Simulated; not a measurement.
The elements of this relaxed trial crystal are hidden behind letters.

```
lattice vectors (Å)
  -3.1001    3.1001   11.0567
   3.1001   -3.1001   11.0567
   3.1001    3.1001  -11.0567
fractional positions
X 0.0066 0.5066 0.0133
X 0.0066 0.9934 0.5000
X 0.4934 0.5066 0.5000
X 0.4934 0.9934 0.9867
X 0.8750 0.6250 0.7500
X 0.8750 0.1250 0.2500
X 0.8750 0.1250 0.7500
X 0.3750 0.1250 0.2500
X 0.7434 0.7434 0.4867
X 0.7434 0.2566 0.0000
X 0.2566 0.7434 0.0000
X 0.2566 0.2566 0.5133
Z 0.7926 0.7926 0.0000
Z 0.5426 0.0426 0.5000
Z 0.2074 0.2074 0.0000
Z 0.9574 0.4574 0.5000
```

Method: DFT PBE, scalar-relativistic, plane waves, PAW. Plane waves to 420 eV, a 6×6×6 mesh through Γ for the 16-atom cell and 0.02 eV Gaussian smearing; no spin polarisation.

| Property | Result |
| --- | --- |
| Space group | I4_1/amd (No. 141) |
| Conventional cell | a = 6.200 Å, c = 22.113 Å |
| Volume per atom | 26.57 Å³ |
| Density | 0.81 g/cm³ |
| Formation energy | −0.474 eV/atom |
| Gap on the 6×6×6 mesh of the 16-atom cell | 1.84 eV |

Energies are uncorrected and count from the elements' standard states at the same level.

Problem. X is an s-block element of period 2 and Z is a p-block element of period 3. Which elements are they?

Solution. X = Li, Z = P, so the formula is Li3P. Density times volume gives a mean mass of 0.81 × 26.57/1.6605 = 13.0 u per atom, and this set has 12.9 u. Among the elements that the hints allow, noble gases aside, only these give it. Li on a site of symmetry 2 is surrounded by 2 P at 2.39 Å; Li on a site of symmetry 2/m has 2 P at 2.39 Å; around P lie 6 Li at 2.39 Å.

Kohn–Sham gaps at this level usually fall short of measured ones. Symmetry constrained the relaxation, so the result can be a saddle point.

Wall time of the runs with 16 atoms in the input, where recorded: PBE single point, 15 s; PBE cell relaxation (2 runs), 86 s to 3.3 min each. They ran on one thread of Arm Neoverse V2. Launch command: `dft run input.yaml --threads 1 --pin off --max-ram 2560MiB --backend cpu --events-out ev --progress --plain --runs-dir out`. Each time covers all that its run computed. The hosts were shared, so the times are rough. The program was a development build.
